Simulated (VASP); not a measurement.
Crystal: Si2WC3.

```
Si W C
1.0
     2.40898    1.39083    4.25574
    -2.40898    1.39083    4.25574
     0.00000   -2.78165    4.25574
Si W C
2 1 3
Direct
  0.61741 0.61741 0.61741
  0.38259 0.38259 0.38259
  0.00000 0.00000 0.00000
  0.50000 0.00000 0.00000
  0.00000 0.50000 0.00000
  0.00000 0.00000 0.50000
```

The cell was built by a generator and needn't be a form met in nature.

```yaml
Program: VASP 6.6.1
Task: relaxation of cell and atoms
Functional: PBE
Potentials_or_basis: VASP PAW PBE potentials, release 64 (Si, W_sv, C)
Cutoff: 520 eV
k_mesh: 4 × 4 × 4
Occupations: gaussian, width 0.15 eV
Spin: no spin polarisation
```

At the start: pressure -31.9 GPa; volume 14.26 Å³/atom.

Where does the relaxation end?

Over 12 steps the energy falls by 572.5 meV/atom and the volume is 10.28 Å³/atom (-27.9 %); space group R-3m (No. 166, to 0.05 Å).

The path:
```csv
step,energy change (eV),largest force (eV/Å),pressure (GPa),volume (Å³)
1,0.0000,0.0903,-31.86,85.55
2,-2.5105,1.2384,34.82,54.99
3,-3.2062,0.9306,0.24,62.37
4,-3.2056,0.9489,1.52,61.95
5,-3.2954,0.6212,2.46,61.74
6,-3.2978,0.5384,2.83,61.70
7,-3.3430,0.3119,-2.22,63.24
8,-3.3436,0.2634,-3.45,63.56
9,-3.3825,0.0348,-2.44,63.10
10,-3.4044,0.2900,-1.08,62.58
11,-3.4070,0.4358,-0.74,62.38
12,-3.4349,0.0788,-0.04,61.67
```

Final structure:
```cif
data_structure
_symmetry_space_group_name_H-M 'P 1'
_symmetry_Int_Tables_number 1
_cell_length_a 4.5767
_cell_length_b 4.5767
_cell_length_c 4.5767
_cell_angle_alpha 56.105
_cell_angle_beta 56.105
_cell_angle_gamma 56.105
_cell_volume 61.67
loop_
_atom_site_label
_atom_site_type_symbol
_atom_site_fract_x
_atom_site_fract_y
_atom_site_fract_z
_atom_site_occupancy
Si1 Si 0.59970 0.59970 0.59970 1
Si2 Si 0.40030 0.40030 0.40030 1
W1 W 0.00000 0.00000 0.00000 1
C1 C 0.50000 0.00000 0.00000 1
C2 C 0.00000 0.50000 0.00000 1
C3 C 0.00000 0.00000 0.50000 1
```

Caveat: the k mesh is coarse (spacing up to 0.40 Å⁻¹), so the values aren't converged; the volume moved by over 15 % at a fixed basis, so the end points are rough.

Timing: the PBE cell relaxation behind this (6 atoms in its input) needed 79 s (wall time) on one MPI rank of Intel Xeon Platinum 8488C (Sapphire Rapids). Launch command: `mpirun -np 1 vasp_std > vasp.out`. The host was shared, so the time is rough.
